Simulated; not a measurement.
# Li3As: the cell at several levels of theory

One table from this session's results is given with a row withheld; the runs are named, their logs left out.

The runs shown are made with an electronic-structure code. PAW datasets, plane waves, zero pressure. Spin-unpolarised throughout. Whether this structure exists isn't addressed.

## The cell

This is the cell as the run starts from it, not yet at rest; its lengths are not the crystal's.

The symmetry is Fm-3m (No. 225, cubic); conventional cell a = 5.728 Å, 11.74 Å³ an atom. Near Li stand 4 Li at 2.48 Å and 4 As at 2.48 Å; near Li stand 8 Li at 2.48 Å; near As stand 8 Li at 2.48 Å.

As a file:

Space group Fm-3m (No. 225). a = 5.728 Å, b = 5.728 Å, c = 5.728 Å, α = 90.00°, β = 90.00°, γ = 90.00°
```
atom  site  symmetry       x       y       z
  Li    8c      -43m  0.2500  0.7500  0.7500
  Li    4b      m-3m  0.5000  0.0000  0.0000
  As    4a      m-3m  0.0000  0.0000  0.0000
```

Set-up of the first run:

Input file input.yaml:

```yaml
crystal:
  lattice:
    - [0.0, 2.8637728052, 2.8637728052]
    - [2.8637728052, 0.0, 2.8637728052]
    - [2.8637728052, 2.8637728052, 0.0]
  atoms:
    - { symbol: Li, position: [0.25, 0.25, 0.25] }
    - { symbol: Li, position: [0.75, 0.75, 0.75] }
    - { symbol: Li, position: [0.5, 0.5, 0.5] }
    - { symbol: As, position: [0.0, 0.0, 0.0] }
kpoints:
  mp_grid: { grid: [8, 8, 8] }
hamiltonian:
  xc: pbe
scf:
  occupations: { method: fermi_dirac, width: 0.02 }
relax:
  f_tol: 0.005
  cell: {}
```

Command:

```console
$ dft run input.yaml --threads 2 --pin off --max-ram 2211MiB --backend cpu --events-out ev --progress --plain --runs-dir out
```

Among the steps run: PBE: cell and atoms; Relaxing with r2SCAN; PBEsol: cell and atoms; Relaxation with LDA; Relaxation with HSE06.

One table of the session follows, with a row left open; its other results are not shown here.

```
 level  a (Å)  volume (Å³/atom)
   PBE  6.129            14.393
r2SCAN  6.108            14.240
PBEsol  6.077            14.024
   LDA      ?                 ?
 HSE06  6.091            14.127
```

Estimate the missing values for LDA.

The run gave: a (Å): 5.974; volume (Å³/atom): 13.324. In the column «a (Å)» it is the lowest.

What this shows: From the start to the first minimum the volume moved by +22.6 %. LDA gives the smallest cell and PBE the largest; they differ by 8.0 % in volume, a mean of 2.6 % in length. The meshes differ: PBE 8×8×8, r2SCAN 6×6×6, PBEsol 6×6×6, LDA 6×6×6, HSE06 4×4×4.

Wall times with 4 atoms in the input: LDA relaxation, 1.5 s; PBEsol relaxation, 1.6 s; PBE relaxation, 3.7 s; r2SCAN relaxation, 4 s; HSE06 relaxation, 22 s. They ran on 2 threads of Arm Neoverse V1. The times give a sense of scale, and aren't a controlled comparison. The hosts were shared, and the program was a development build.
